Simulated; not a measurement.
BaGeO3 (cubic perovskite), relaxed with r2SCAN in a plane-wave code. It is cubic, Pm-3m (No. 221); conventional cell a = 3.918 Å, 12.03 Å³ an atom. Ba is surrounded by 12 O at 2.77 Å; Ge is surrounded by 6 O at 1.96 Å; O is surrounded by 2 Ge at 1.96 Å and 4 Ba at 2.77 Å.

The axes x, y and z are those of this cell:
```
CELL_PARAMETERS angstrom
3.91806 0.00000 0.00000
0.00000 3.91806 0.00000
0.00000 0.00000 3.91806
ATOMIC_POSITIONS crystal
Ba 0.00000 0.00000 0.00000
Ge 0.50000 0.50000 0.50000
O 0.50000 0.50000 0.00000
O 0.50000 0.00000 0.50000
O 0.00000 0.50000 0.50000
```

Unstrained: With HSE06 the valence top lies at k = (0.474, -1/2, -1/2) and the conduction bottom at Γ, 0.870 eV higher; the smallest vertical gap, at Γ, is 1.030 eV. Meshes: HSE06 4×4×4. Strains are changes of length per length, and xy shears are angles. After each strain the atoms were relaxed again with r2SCAN within the symmetry that the strain leaves, so tilts or polar shifts that break it weren't tested; points keep the names that they have in the unstrained zone. The calculation is spin-unpolarised, and the structure need not be a phase that has been made.

Task: Estimate what uniaxial -5.0 % along z, other directions held does to the gap.

Result: HSE06: the gap goes from 0.870 to 1.519 eV (+0.649 eV); the edges go from (0.474, -1/2, -1/2) → Γ to R → Γ.

Task: Apply epitaxial -1.5 % in the xy plane, free normal strain +1.29 %. How far does the gap move, against the unstrained cell?

Result: HSE06: the gap goes from 0.870 to 1.071 eV (+0.201 eV); the edges go from (0.474, -1/2, -1/2) → Γ to R → Γ.

Task: Estimate what uniaxial -1.5 % along x, other directions held does to the gap.

Result: HSE06: the gap goes from 0.870 to 1.057 eV (+0.187 eV); the edges go from (0.474, -1/2, -1/2) → Γ to R → Γ.

Task: Estimate what xy shear, engineering strain (angle) -1.0 % does to the gap.

Result: HSE06: the gap goes from 0.870 to 0.858 eV (-0.012 eV); the edges go from (0.474, -1/2, -1/2) → Γ to R → Γ.

Spin-orbit coupling is left out.

Where an edge lies off the special points, it is a point of the mesh or the k point where a search put PBE's edge or least direct gap, reused for the other functionals, whose own edges may lie a little apart.

Coordinates of k points refer to the reciprocal vectors of the primitive cell of the runs.

The meshes of the hybrids are coarse, so their gaps aren't converged to the digits shown.

Timing: 5 timed runs behind this (HSE06 single point; inputs of 5 atoms) took 43 s to 2.7 min of wall time each (median 52 s), on 2 threads (processor not recorded). Launch command: `dft run input.yaml --threads 2 --pin off --max-ram 2211MiB --backend cpu --events-out ev --progress --plain --runs-dir out`. The program was a development build.
